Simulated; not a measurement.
This TiGe2 structure is the end of a relaxation. The cell was found from a structure generator's guess, not taken from experiment.

Level of theory: DFT PBE, scalar-relativistic, plane waves, PAW. Cutoff 420 eV, Γ-centred mesh, Gaussian smearing, no spin polarisation.

```
Ti Ge
1.0
     4.57012    0.00000    0.00000
     0.00000    4.57012    0.00000
     0.00000    0.00000    2.78543
Ti Ge
1 2
Direct
  0.00000 0.00000 0.00000
  0.00000 0.50000 0.50000
  0.50000 0.00000 0.50000
```

The zero of energy is the elements' standard structures at the same level; no fitted shifts are applied.

Problem. Find its symmetry and describe it.

Solution. P4/mmm (No. 123). Conventional cell: a = 4.570 Å, c = 2.785 Å. Around Ti lie 8 Ge at 2.68 Å and 2 Ti at 2.79 Å; around Ge lie 4 Ti at 2.68 Å, 2 Ge at 2.79 Å and 4 Ge at 3.23 Å.

Problem. How far does it lie from the elements in energy?

Solution. −0.22 eV/atom.

Problem. Is it a metal?

Solution. Yes, bands cross the Fermi level on the 10×10×16 mesh.

The last run used a 10×10×16 mesh (in the run's order of axes) for its 3-atom cell and Gaussian smearing of 0.10 eV. A structure relaxed within its symmetry needn't be a true minimum. Another cell of TiGe2 relaxed alike, in P4/mmm, lies 91 meV/atom lower, so this cell isn't the stable form at this level.

Wall times with 3 to 6 atoms in the input, where recorded: PBE single point (2 runs), 5.6 to 9.3 s each; PBE cell relaxation (3 runs), 54 to 72 s each. They ran on one thread of Arm Neoverse V1. The times give a sense of scale, and aren't a controlled comparison. The hosts were shared with other jobs. The program was a development build.
